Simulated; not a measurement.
# TiSi: pressure up to the limit of the methods

How does TiSi (CsCl type) answer strong compression? Methods of the runs shown: PAW. Its runs: cell relaxed at zero pressure (PAW); volume scaled by 1 (PAW); volume scaled by 0.9 (PAW); volume scaled by 0.8 (PAW); volume scaled by 0.7 (PAW); volume scaled by 0.6 (PAW); volume scaled by 0.5 (PAW); volume scaled by 0.4 (PAW).

Computed with an electronic-structure code (DFT, PBE, PAW with the program's default frozen-core files, scalar-relativistic, unless a step's input says otherwise).

### Step 1. The system as given

Symmetry: Pm-3m, No. 221, cubic system. Conventional cell: a = 2.949 Å, b = 2.949 Å, c = 2.949 Å, α = 90.00°, β = 90.00°, γ = 90.00°. Ti (site symmetry m-3m) has 8 Si at 2.55 Å in its first shell of neighbours. Si (site symmetry m-3m) has 8 Ti at 2.55 Å in its first shell of neighbours.

As a file:

```cif
data_structure
_symmetry_space_group_name_H-M 'P 1'
_symmetry_Int_Tables_number 1
_cell_length_a 2.9490
_cell_length_b 2.9490
_cell_length_c 2.9490
_cell_angle_alpha 90.000
_cell_angle_beta 90.000
_cell_angle_gamma 90.000
_cell_volume 25.65
loop_
_atom_site_label
_atom_site_type_symbol
_atom_site_fract_x
_atom_site_fract_y
_atom_site_fract_z
_atom_site_occupancy
Ti1 Ti 0.00000 0.00000 0.00000 1
Si1 Si 0.50000 0.50000 0.50000 1
```

Whether this phase is the stable one at these pressures isn't tested.

Atoms are numbered in the order of the input: Ti1, Si2.

### Step 2. Cell relaxed at zero pressure, PAW

input.yaml

```yaml
crystal:
  lattice:
    - [2.9490149925, 0.0, 0.0]
    - [0.0, 2.9490149925, 0.0]
    - [0.0, 0.0, 2.9490149925]
  atoms:
    - { symbol: Ti, position: [0.0, 0.0, 0.0] }
    - { symbol: Si, position: [0.5, 0.5, 0.5] }
kpoints:
  mp_grid: { grid: [14, 14, 14] }
scf:
  occupations: { method: fermi_dirac, width: 0.05 }
hamiltonian:
  xc: pbe
  pseudopotentials: { kind: paw }
output:
  forces: true
  stress: true
relax:
  f_tol: 0.005
  max_steps: 40
  cell: {}
```

Run with:

```console
$ dft run input.yaml --threads 1 --pin off --max-ram 2048MiB --backend cpu --events-out ev --progress --plain --runs-dir out
```

Output, cut to the lines that bear on the results:

```text
[...]
Pseudopotentials: kind: paw
Pseudopotential: Ti, paw, valence charge 12, recommended cutoff 420 eV (normal)
Pseudopotential: Si, paw, valence charge 4, recommended cutoff 420 eV (normal)
Functional definition: PBE
[...]
Crystal: 2 atoms, lattice volume = 25.647 Å³
Basis set: ecut = 420 eV, 485 PW (Γ), exchange–correlation on 40×40×40 points (8 copies of the dense FFT grid, shifted against one another)
Bands: 12, of which v1, the nominal top of the filled ones, is band 8 counted from 1 (7 counted from 0)
Symmetry: 48 space group operations
Space group: Pm-3m (ITA 221), of the structure as read, at distance tolerance 2.9e-5 Å
k-points: 120 of 2744
[...]
SCF iter   1: F=—  HF=-3135.697532 eV  |F-HF|=—  |Δ(HF+E_count)|=         —  Δρ=1.23e-2  dr2=6.17e-2  ethr=1.77e-3  ⟨swp⟩=5.0  Hψ=7724  notcnv=0
[...]
relax step   1: F+E_penalty+E_count = -3135.68415804 eV  Δ(F+E_penalty+E_count) = +0.000e0 eV  max|allowed force component| = 4.252e-31 eV/Å  Δτ_max = 0.0000 Å  P = +27.902 GPa  Ω = 25.647 Å³  (6 SCF iters, dr2 threshold 1.00e-7 eV, accepted)
[...]
relax step   3: F+E_penalty+E_count = -3136.03121766 eV  Δ(F+E_penalty+E_count) = -9.170e-3 eV  max|allowed force component| = 9.244e-32 eV/Å  Δτ_max = 0.0000 Å  P = +0.689 GPa  Ω = 30.006 Å³  energy of the carried Pulay correction = -7.679e-4 eV  (6 SCF iters, dr2 threshold 2.00e-7 eV, accepted)
[...]
relax step   4: F+E_penalty+E_count = -3136.03153863 eV  Δ(F+E_penalty+E_count) = -3.210e-4 eV  max|allowed force component| = 8.834e-32 eV/Å  Δτ_max = 0.0000 Å  P = +0.030 GPa  Ω = 30.161 Å³  energy of the carried Pulay correction = -7.930e-4 eV  (6 SCF iters, dr2 threshold 2.00e-7 eV, accepted)
[...]
```

### Step 3. More of the same log: cell relaxed at zero pressure

The log, continued, cut to the lines that bear on the results:

```text
SCF iter   1: F=—  HF=-3136.033347 eV  |F-HF|=—  |Δ(HF+E_count)|=         —  Δρ=4.67e-4  dr2=2.08e-6  ethr=1.40e-8  ⟨swp⟩=3.0  Hψ=11633  notcnv=0
[...]
relax step   5: F+E_penalty+E_count = -3136.03348956 eV  Δ(F+E_penalty+E_count) = -1.951e-3 eV  max|allowed force component| = 1.459e-31 eV/Å  Δτ_max = 0.0000 Å  P = +0.178 GPa  Ω = 30.161 Å³  stress off target by 1.78e-1 GPa  SCF on the basis re-selected at this cell (its energy is not [...]
relax step   6: F+E_penalty+E_count = -3136.03350766 eV  Δ(F+E_penalty+E_count) = -1.810e-5 eV  max|allowed force component| = 1.304e-31 eV/Å  Δτ_max = 0.0000 Å  P = +0.006 GPa  Ω = 30.203 Å³  energy of the carried Pulay correction = -5.978e-6 eV  (6 SCF iters, dr2 threshold 7.92e-8 eV, accepted)
[...]
Fermi energy:    12.848580 eV
[...]
--- Forces (eV/Å), atoms counted from 1 ---
  atom   1  Ti     0.00000000     0.00000000    -0.00000000
  atom   2  Si     0.00000000     0.00000000     0.00000000
[...]
--- Stress (GPa, compression-positive) ---
        0.005470      -0.000000       0.000000
       -0.000000       0.005470       0.000000
        0.000000       0.000000       0.005470
  P = ⅓ Tr σ = 0.0055 GPa (0.055 kbar)
--- Relaxed structure (5 steps of the walk, 5 accepted, 2 SCFs on fresh bases) ---
  F+E_penalty+E_count = -3136.03351307 eV   max|allowed force component| = 4.109e-32 eV/Å   (the final SCF, on the basis selected at the relaxed cell)
  cell:  # Å, volume = 30.2032 Å³
    - [3.114232248858698, -2.8487713760727865e-34, -1.103397363971854e-33]
    - [-5.416677968589101e-34, 3.114232248858698, 6.419766481290786e-35]
    - [-1.103397363971854e-33, 6.419766481290786e-35, 3.114232248858698]
  atoms:
    - { symbol: Ti, position: [3.483070244196207e-34, -2.721148628278327e-36, -5.4422972565566055e-36] }
    - { symbol: Si, position: [0.5, 0.5, 0.5] }
```

Run time: 13 s. Hardware: 1 thread of Arm Neoverse V2, shared host; peak memory 0.34 GiB.

The steps of the relaxation:

| step | energy from step 1 (eV/cell) | largest force component (eV/Å) | pressure (GPa) | volume (Å³) |
| --- | --- | --- | --- | --- |
| 1 | 0.0000 | 0.0000 | 27.90 | 25.65 |
| 2 | -0.3379 | 0.0000 | 3.78 | 29.33 |
| 3 | -0.3471 | 0.0000 | 0.69 | 30.01 |
| 4 | -0.3474 | 0.0000 | 0.03 | 30.16 |
| 5 | -0.3493 | 0.0000 | 0.18 | 30.16 |
| 6 | -0.3493 | 0.0000 | 0.01 | 30.20 |
| 7 | -0.3494 | 0.0000 | 0.01 | 30.20 |

Step 1 is the start. Steps 5, 7 repeat the geometry before on a plane-wave basis chosen anew for that cell, so the energy can jump there without any move; the table keeps such jumps.

| input's cell | before | after | change |
| --- | --- | --- | --- |
| a (Å) | 2.949 | 3.114 | +5.6 % |
| b (Å) | 2.949 | 3.114 | +5.6 % |
| c (Å) | 2.949 | 3.114 | +5.6 % |
| volume (Å³/atom) | 12.82 | 15.10 | +17.8 % |

### Step 4. Volume scaled by 1, PAW

input.yaml

```yaml
crystal:
  lattice:
    - [3.1142322489, 0.0, 0.0]
    - [0.0, 3.1142322489, 0.0]
    - [0.0, 0.0, 3.1142322489]
  atoms:
    - { symbol: Ti, position: [0.0, 0.0, 0.0] }
    - { symbol: Si, position: [0.5, 0.5, 0.5] }
kpoints:
  mp_grid: { grid: [14, 14, 14] }
  band_path:
    path:
      - [0.0, 0.0, 0.0]
      - [0.0, 0.5, 0.0]
      - [0.5, 0.5, 0.0]
      - [0.0, 0.0, 0.0]
      - [0.5, 0.5, 0.5]
      - [0.0, 0.5, 0.0]
      - [0.5, 0.5, 0.5]
      - [0.5, 0.5, 0.0]
    npoints: 8
scf:
  occupations: { method: fermi_dirac, width: 0.05 }
hamiltonian:
  xc: pbe
  pseudopotentials: { kind: paw }
output:
  forces: true
  stress: true
  eigenvalues: true
  populations: true
  dos: { projected: true, de: 0.2, e_range: [-14, 8] }
  write_density: true
  write_potential: true
  elf: true
  volumetric_format: npy
```

Run with:

```console
$ dft run input.yaml --threads 1 --pin off --max-ram 2048MiB --backend cpu --events-out ev --progress --plain --runs-dir out
```

Output, cut to the lines that bear on the results:

```text
[...]
Pseudopotentials: kind: paw
Pseudopotential: Ti, paw, valence charge 12, recommended cutoff 420 eV (normal)
Pseudopotential: Si, paw, valence charge 4, recommended cutoff 420 eV (normal)
Functional definition: PBE
[...]
Crystal: 2 atoms, lattice volume = 30.203 Å³
Basis set: ecut = 420 eV, 619 PW (Γ), exchange–correlation on 48×48×48 points (8 copies of the dense FFT grid, shifted against one another)
Bands: 12, of which v1, the nominal top of the filled ones, is band 8 counted from 1 (7 counted from 0)
Symmetry: 48 space group operations
Space group: Pm-3m (ITA 221), of the structure as read, at distance tolerance 3.1e-5 Å
k-points: 120 of 2744
[...]
SCF iter   1: F=—  HF=-3136.035112 eV  |F-HF|=—  |Δ(HF+E_count)|=         —  Δρ=4.96e-3  dr2=1.03e-2  ethr=1.77e-3  ⟨swp⟩=5.0  Hψ=7669  notcnv=0
[...]
SCF iter   6: F=-3136.033513 eV  HF=-3136.033513 eV  |F-HF|=1.93e-9  |Δ(HF+E_count)|=   1.41e-8  Δρ=4.84e-6  dr2=3.51e-9  ethr=5.49e-10  ⟨swp⟩=5.1  Hψ=7727  notcnv=0
[...]
NSCF: frozen V_eff on 57 k-points
SCF converged after 6 iterations
Free energy (F): -3136.033513 eV
[...]
E sigma→0 (E₀):  -3136.020785 eV
Entropy (-TS):   -0.025457 eV (-12.729 meV/atom)
Fermi energy:    12.848603 eV
[...]
--- Forces (eV/Å), atoms counted from 1 ---
  atom   1  Ti    -0.00000000     0.00000000     0.00000000
  atom   2  Si     0.00000000     0.00000000     0.00000000
[...]
--- Stress (GPa, compression-positive) ---
        0.005493       0.000000       0.000000
        0.000000       0.005493       0.000000
        0.000000       0.000000       0.005493
  P = ⅓ Tr σ = 0.0055 GPa (0.055 kbar)
--- Band table (eV; the first three rows and the last of 120) ---
  k-point 0: bands = ["-43.8191", "-20.0191", "-20.0191", "-20.0191", "1.5761", "11.3090", "11.3090", "14.8614", "14.8614", "14.8614", "15.3140", "15.3140"]
[...]
--- Löwdin populations: 2 sites ---
  site symbol       q [e]
     0     Ti     11.5825
     1     Si      4.2958
  spilling = 0.007612 (of n_electrons = 16.000000)
```

Wall time 3.5 s (1 thread of Arm Neoverse V2, shared host); peak memory 0.33 GiB.

In short: pressure 0.01 GPa; no gap.

Levels at the path's labelled points, in eV from the Fermi level:

```
point  band 5  band 6  band 7  band 8  band 9  band 10  band 11
    Γ  -11.27   -1.54   -1.54    2.01    2.01     2.01     2.47
    X   -8.47   -6.20   -0.49   -0.36   -0.36     2.27     3.18
    M   -7.41   -3.43   -3.43   -1.51    0.76     0.76     3.07
    Γ  -11.27   -1.54   -1.54    2.01    2.01     2.01     2.47
    R   -4.23   -4.23   -4.23   -3.56    2.92     2.92     2.92
    X   -8.47   -6.20   -0.49   -0.36   -0.36     2.27     3.18
    R   -4.23   -4.23   -4.23   -3.56    2.92     2.92     2.92
    M   -7.41   -3.43   -3.43   -1.51    0.76     0.76     3.07
```

States per cell, counted by energy window (eV from the Fermi level, on a grid of 0.20 eV):

```
from  to  total  Ti 3d  Si 3p  Si 3s
 -10  -9   0.33   0.01   0.04   0.17
  -9  -8   0.64   0.05   0.09   0.40
  -8  -7   0.62   0.13   0.09   0.38
  -7  -6   0.18   0.05   0.03   0.10
  -6  -5   0.25   0.04   0.13   0.03
  -5  -4   0.61   0.12   0.37   0.03
  -4  -3   1.40   0.41   0.86   0.04
  -3  -2   0.96   0.38   0.52   0.03
  -2  -1   0.77   0.47   0.23   0.02
  -1   0   1.78   1.22   0.32   0.08
   0   1   2.31   1.70   0.44   0.04
   1   2   1.98   1.67   0.10   0.03
   2   3   1.02   0.66   0.19   0.10
   3   4   2.18   1.56   0.34   0.20
   4   5   0.58   0.26   0.16   0.12
```

Density in a lattice plane of the grid's cell (edges 3.11 and 3.11 Å, at 0.000 of the third edge), which holds Ti.

Ten even steps from '0' (0.18 e/Å³) to '9' (10.23 e/Å³):
```
998642000000000000024689
876531000000000000013567
554321000000000000012345
322100000000000000000122
100000000000000000000000
000000000000000000000000
000000000000000000000000
000000000000000000000000
000000000000000000000000
000000000000000000000000
000000000000000000000000
000000000000000000000000
000000000000000000000000
000000000000000000000000
100000000000000000000000
322100000000000000000122
554321000000000000012345
876531000000000000013567
998642000000000000024689
998742100000000000124789
```
Columns run along the first of these edges and rows up along the second, over one cell in 24 and 20 even steps from the bottom left corner. Atoms in the plane (fractional): Ti at (0.00, 0.00).

ELF in the same plane.

Ten even steps from ' ' (0.00) to '@' (0.65):
```
  ::==%%@@@@##==::::--==++==--::::==##@@@@%%==::
==**##@@@@##++--::::--==++==--::::--++##@@@@##**
%%%%@@@@##**--::::::--==++==--::::::--**##@@@@%%
@@@@%%##++--::..::--==++++++==--::..::--++##%%@@
####**==--::....::--==++++++==--::....::--==**##
==----::::..::::--==++++**++++==--::::..::::----
::::::::::::----==++++******++++==----::::::::::
------------==++++**************++++==----------
==========++++++******************++++++========
++++++++++++++**********************++++++++++++
==========++++++******************++++++========
------------==++++**************++++==----------
::::::::::::----==++++******++++==----::::::::::
==----::::..::::--==++++**++++==--::::..::::----
####**==--::....::--==++++++==--::....::--==**##
@@@@%%##++--::..::--==++++++==--::..::--++##%%@@
%%%%@@@@##**--::::::--==++==--::::::--**##@@@@%%
==**##@@@@##++--::::--==++==--::::--++##@@@@##**
  ::==%%@@@@##==::::--==++==--::::==##@@@@%%==::
    --##@@@@##==--::--==++==--::--==##@@@@##--  
```
Columns run along the first of these edges and rows up along the second, over one cell in 24 and 20 even steps from the bottom left corner. Atoms in the plane (fractional): Ti at (0.00, 0.00).

Both are smooth fields of the valence electrons: close to the nuclei they are not physical.

Outside the cores ELF peaks at 0.73 in the shell around Si, 1.0 Å from Si.

### Step 5. Volume scaled by 0.9, PAW

input.yaml

```yaml
crystal:
  lattice:
    - [3.0067581775, 0.0, 0.0]
    - [0.0, 3.0067581775, 0.0]
    - [0.0, 0.0, 3.0067581775]
  atoms:
    - { symbol: Ti, position: [0.0, 0.0, 0.0] }
    - { symbol: Si, position: [0.5, 0.5, 0.5] }
kpoints:
  mp_grid: { grid: [14, 14, 14] }
scf:
  occupations: { method: fermi_dirac, width: 0.05 }
hamiltonian:
  xc: pbe
  pseudopotentials: { kind: paw }
output:
  forces: true
  stress: true
  eigenvalues: true
  populations: true
```

Run with:

```console
$ dft run input.yaml --threads 1 --pin off --max-ram 2048MiB --backend cpu --events-out ev --progress --plain --runs-dir out
```

Output, cut to the lines that bear on the results:

```text
[...]
Pseudopotentials: kind: paw
Pseudopotential: Ti, paw, valence charge 12, recommended cutoff 420 eV (normal)
Pseudopotential: Si, paw, valence charge 4, recommended cutoff 420 eV (normal)
Functional definition: PBE
[...]
Crystal: 2 atoms, lattice volume = 27.183 Å³
Basis set: ecut = 420 eV, 515 PW (Γ), exchange–correlation on 48×48×48 points (8 copies of the dense FFT grid, shifted against one another)
Bands: 12, of which v1, the nominal top of the filled ones, is band 8 counted from 1 (7 counted from 0)
Symmetry: 48 space group operations
Space group: Pm-3m (ITA 221), of the structure as read, at distance tolerance 3.0e-5 Å
k-points: 120 of 2744
[...]
SCF iter   1: F=—  HF=-3135.900450 eV  |F-HF|=—  |Δ(HF+E_count)|=         —  Δρ=9.49e-3  dr2=3.85e-2  ethr=1.77e-3  ⟨swp⟩=5.0  Hψ=7659  notcnv=0
[...]
SCF iter   6: F=-3135.893083 eV  HF=-3135.893083 eV  |F-HF|=3.64e-12  |Δ(HF+E_count)|=   2.08e-8  Δρ=1.14e-6  dr2=1.38e-10  ethr=6.25e-10  ⟨swp⟩=4.8  Hψ=5794  notcnv=0
[...]
SCF converged after 6 iterations
Free energy (F): -3135.893083 eV
[...]
E sigma→0 (E₀):  -3135.881633 eV
Entropy (-TS):   -0.022902 eV (-11.451 meV/atom)
Fermi energy:    14.529499 eV
[...]
--- Forces (eV/Å), atoms counted from 1 ---
  atom   1  Ti    -0.00000000     0.00000000    -0.00000000
  atom   2  Si     0.00000000     0.00000000    -0.00000000
[...]
--- Stress (GPa, compression-positive) ---
       16.215866       0.000000       0.000000
        0.000000      16.215866       0.000000
        0.000000       0.000000      16.215866
  P = ⅓ Tr σ = 16.2159 GPa (162.159 kbar)
--- Band table (eV; the first three rows and the last of 120) ---
  k-point 0: bands = ["-41.8697", "-18.0621", "-18.0621", "-18.0621", "2.6374", "12.6598", "12.6598", "16.8112", "16.8112", "16.8112", "17.3427", "17.3427"]
[...]
--- Löwdin populations: 2 sites ---
  site symbol       q [e]
     0     Ti     11.6753
     1     Si      4.1981
  spilling = 0.007910 (of n_electrons = 16.000000)
```

Run time: 2.7 s. Hardware: 1 thread of Arm Neoverse V2, shared host; peak memory 0.32 GiB.

Result: pressure 16.22 GPa; no gap.

### Step 6. Volume scaled by 0.8, PAW

Edit input.yaml of step 5 so:

```diff
@@ -2,5 +2,5 @@
   lattice:
-    - [3.0067581775, 0.0, 0.0]
-    - [0.0, 3.0067581775, 0.0]
-    - [0.0, 0.0, 3.0067581775]
+    - [2.8909971263, 0.0, 0.0]
+    - [0.0, 2.8909971263, 0.0]
+    - [0.0, 0.0, 2.8909971263]
   atoms:
```

Run with:

```console
$ dft run input.yaml --threads 1 --pin off --max-ram 2048MiB --backend cpu --events-out ev --progress --plain --runs-dir out
```

Output, cut to the lines that bear on the results:

```text
[...]
Pseudopotentials: kind: paw
Pseudopotential: Ti, paw, valence charge 12, recommended cutoff 420 eV (normal)
Pseudopotential: Si, paw, valence charge 4, recommended cutoff 420 eV (normal)
Functional definition: PBE
[...]
Crystal: 2 atoms, lattice volume = 24.163 Å³
Basis set: ecut = 420 eV, 461 PW (Γ), exchange–correlation on 40×40×40 points (8 copies of the dense FFT grid, shifted against one another)
Bands: 12, of which v1, the nominal top of the filled ones, is band 8 counted from 1 (7 counted from 0)
Symmetry: 48 space group operations
Space group: Pm-3m (ITA 221), of the structure as read, at distance tolerance 2.9e-5 Å
k-points: 120 of 2744
[...]
SCF iter   1: F=—  HF=-3135.379335 eV  |F-HF|=—  |Δ(HF+E_count)|=         —  Δρ=1.54e-2  dr2=9.09e-2  ethr=1.77e-3  ⟨swp⟩=5.0  Hψ=7678  notcnv=0
[...]
SCF iter   6: F=-3135.359382 eV  HF=-3135.359382 eV  |F-HF|=5.64e-11  |Δ(HF+E_count)|=   1.22e-7  Δρ=1.45e-6  dr2=2.44e-10  ethr=6.25e-10  ⟨swp⟩=5.1  Hψ=6367  notcnv=0
[...]
SCF converged after 6 iterations
Free energy (F): -3135.359382 eV
[...]
E sigma→0 (E₀):  -3135.349519 eV
Entropy (-TS):   -0.019727 eV (-9.863 meV/atom)
Fermi energy:    16.606257 eV
[...]
--- Forces (eV/Å), atoms counted from 1 ---
  atom   1  Ti    -0.00000000     0.00000000    -0.00000000
  atom   2  Si    -0.00000000     0.00000000     0.00000000
[...]
--- Stress (GPa, compression-positive) ---
       42.918739       0.000000       0.000000
       -0.000000      42.918739       0.000000
        0.000000       0.000000      42.918739
  P = ⅓ Tr σ = 42.9187 GPa (429.187 kbar)
--- Band table (eV; the first three rows and the last of 120) ---
  k-point 0: bands = ["-39.5080", "-15.6792", "-15.6792", "-15.6792", "4.0007", "14.2802", "14.2802", "19.1899", "19.1899", "19.1899", "19.8690", "19.8690"]
[...]
--- Löwdin populations: 2 sites ---
  site symbol       q [e]
     0     Ti     11.7930
     1     Si      4.0739
  spilling = 0.008319 (of n_electrons = 16.000000)
```

It took 2.2 s on 1 thread of Arm Neoverse V2, shared host; peak memory 0.32 GiB.

In short: pressure 42.92 GPa; no gap.

### Step 7. Volume scaled by 0.7, PAW

Edit input.yaml of step 6 so:

```diff
@@ -2,5 +2,5 @@
   lattice:
-    - [2.8909971263, 0.0, 0.0]
-    - [0.0, 2.8909971263, 0.0]
-    - [0.0, 0.0, 2.8909971263]
+    - [2.7651392761, 0.0, 0.0]
+    - [0.0, 2.7651392761, 0.0]
+    - [0.0, 0.0, 2.7651392761]
   atoms:
```

Run with:

```console
$ dft run input.yaml --threads 1 --pin off --max-ram 2048MiB --backend cpu --events-out ev --progress --plain --runs-dir out
```

Output, cut to the lines that bear on the results:

```text
[...]
Pseudopotentials: kind: paw
Pseudopotential: Ti, paw, valence charge 12, recommended cutoff 420 eV (normal)
Pseudopotential: Si, paw, valence charge 4, recommended cutoff 420 eV (normal)
Functional definition: PBE
[...]
Crystal: 2 atoms, lattice volume = 21.142 Å³
Basis set: ecut = 420 eV, 437 PW (Γ), exchange–correlation on 40×40×40 points (8 copies of the dense FFT grid, shifted against one another)
Bands: 12, of which v1, the nominal top of the filled ones, is band 8 counted from 1 (7 counted from 0)
Symmetry: 48 space group operations
Space group: Pm-3m (ITA 221), of the structure as read, at distance tolerance 2.8e-5 Å
k-points: 120 of 2744
[...]
SCF iter   1: F=—  HF=-3134.192853 eV  |F-HF|=—  |Δ(HF+E_count)|=         —  Δρ=2.06e-2  dr2=1.37e-1  ethr=1.77e-3  ⟨swp⟩=5.0  Hψ=7572  notcnv=0
[...]
SCF iter   6: F=-3134.158655 eV  HF=-3134.158655 eV  |F-HF|=1.62e-9  |Δ(HF+E_count)|=   1.56e-7  Δρ=3.81e-6  dr2=2.09e-9  ethr=6.25e-10  ⟨swp⟩=5.4  Hψ=6457  notcnv=0
[...]
SCF converged after 6 iterations
Free energy (F): -3134.158655 eV
[...]
E sigma→0 (E₀):  -3134.149947 eV
Entropy (-TS):   -0.017417 eV (-8.708 meV/atom)
Fermi energy:    19.183458 eV
[...]
--- Forces (eV/Å), atoms counted from 1 ---
  atom   1  Ti     0.00000000    -0.00000000    -0.00000000
  atom   2  Si     0.00000000    -0.00000000    -0.00000000
[...]
--- Stress (GPa, compression-positive) ---
       88.898320       0.000000      -0.000000
        0.000000      88.898320       0.000000
        0.000000      -0.000000      88.898320
  P = ⅓ Tr σ = 88.8983 GPa (888.983 kbar)
--- Band table (eV; the first three rows and the last of 120) ---
  k-point 0: bands = ["-36.6483", "-12.7634", "-12.7634", "-12.7634", "5.8265", "16.2502", "16.2502", "22.1229", "22.1229", "22.1229", "23.1123", "23.1123"]
[...]
--- Löwdin populations: 2 sites ---
  site symbol       q [e]
     0     Ti     11.9392
     1     Si      3.9170
  spilling = 0.008988 (of n_electrons = 16.000000)
```

Run time: 2.1 s. Hardware: 1 thread of Arm Neoverse V2, shared host; peak memory 0.31 GiB.

This run gives: pressure 88.90 GPa; no gap.

(Part 1 of 2 ends here.)
